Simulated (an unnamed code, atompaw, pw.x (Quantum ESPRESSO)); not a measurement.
pw.x on fcc Si: one setting changed

Potential: PAW, atompaw 4.2.0.5, LDA (PW92); core [Ne], reference 3s1.75 3p2.25; waves: 3s (bound): rc 2.00 bohr; 3s channel at -0.3 Ry: rc 2.00 bohr; 3p (bound): rc 2.00 bohr; 3p channel at 3.55 Ry: rc 2.00 bohr; local part: ultrasoft scheme with l = 2 at 1 Ry, radius 1.32 bohr; core correction: smooth core density matched at 1.20 bohr; augmentation: besselshape compensation charge, radius 1.90 bohr; PAW radius 2.00 bohr; waves and projectors: custom rrkj vanderbiltortho.

The reference run (k-mesh 15³, cutoffs 40/400 Ry, Fermi–Dirac 0.01 Ry, mixing_beta 0.4, conv_thr 1e-9, no spin) gives -0.34 GPa at 13.850 Å³/atom, where all-electron LAPW gives 0.45 GPa. This run, with its own iteration cap, changes k-mesh shift to 1.

```
&control
  calculation='scf', prefix='x', pseudo_dir='./', outdir='./tmp', tstress=.true., disk_io='none'
/
&system
  ibrav=0, nat=1, ntyp=1, ecutwfc=40, ecutrho=400, nbnd=9,
  occupations='smearing', smearing='fd', degauss=0.01
/
&electrons
  conv_thr=1e-09, mixing_beta=0.4, electron_maxstep=50
/
ATOMIC_SPECIES
Si 1.0 Si.UPF
CELL_PARAMETERS angstrom
  0.00000000 1.90607474 1.90607474
  1.90607474 0.00000000 1.90607474
  1.90607474 1.90607474 0.00000000
ATOMIC_POSITIONS crystal
Si 0.0000 0.0000 0.0000
K_POINTS automatic
15 15 15 1 1 1
```

```bash
pw.x < Si.scf.in > Si.scf.out
```

Question: How does the run end?

Answer: It converges in 6 iterations; the free energy moves by -1.8 meV/atom and the pressure by +0.06 GPa.

```
Message from routine setup:
     using ibrav=0 with symmetry is DISCOURAGED, use correct ibrav instead
     lattice parameter (alat)  =       5.0939  a.u.
     unit-cell volume          =      93.4644 (a.u.)^3
     number of electrons       =         4.00
     number of Kohn-Sham states=            9
     kinetic-energy cutoff     =      40.0000  Ry
     charge density cutoff     =     400.0000  Ry
     scf convergence threshold =      1.0E-09
     Exchange-correlation= SLA PW NOGX NOGC
     number of k points=   344  Fermi-Dirac smearing, width (Ry)=  0.0100
     negative rho (up, down):  3.193E-03 0.000E+00
     iteration #  1     ecut=    40.00 Ry     beta= 0.40
     negative rho (up, down):  4.280E-03 0.000E+00
     total energy              =     -44.61931664 Ry
     estimated scf accuracy    <       0.00302470 Ry
     iteration #  2     ecut=    40.00 Ry     beta= 0.40
     negative rho (up, down):  5.965E-03 0.000E+00
     total energy              =     -44.61890159 Ry
     estimated scf accuracy    <       0.00087942 Ry
     iteration #  3     ecut=    40.00 Ry     beta= 0.40
     negative rho (up, down):  6.129E-03 0.000E+00
     total energy              =     -44.61896610 Ry
     estimated scf accuracy    <       0.00000494 Ry
     iteration #  4     ecut=    40.00 Ry     beta= 0.40
     negative rho (up, down):  6.049E-03 0.000E+00
     total energy              =     -44.61897145 Ry
     estimated scf accuracy    <       0.00000017 Ry
     iteration #  5     ecut=    40.00 Ry     beta= 0.40
     negative rho (up, down):  5.949E-03 0.000E+00
     total energy              =     -44.61897146 Ry
     estimated scf accuracy    <       0.00000005 Ry
     iteration #  6     ecut=    40.00 Ry     beta= 0.40
     negative rho (up, down):  5.943E-03 0.000E+00
     the Fermi energy is    11.1781 ev
!    total energy              =     -44.61897146 Ry
     estimated scf accuracy    <          1.8E-10 Ry
     smearing contrib. (-TS)   =      -0.00190294 Ry
     The total energy is F=E-TS. E is the sum of the following terms:
     one-electron contribution =       5.25152691 Ry
     hartree contribution      =       0.03116812 Ry
     xc contribution           =      -4.67107007 Ry
     ewald contribution        =     -10.18304046 Ry
     one-center paw contrib.   =     -35.04565302 Ry
     convergence has been achieved in   6 iterations
     negative rho (up, down):  5.943E-03 0.000E+00
          total   stress  (Ry/bohr**3)                   (kbar)     P=       -2.76
     Message from routine punch:
     Nothing written, as per user request (disk_io='none')
```

The run took about 9 s on one core of a shared host (AMD EPYC 9R45 96-Core Processor, 96 threads, 376 GiB, load 72).

Quantum ESPRESSO was version 7.5.
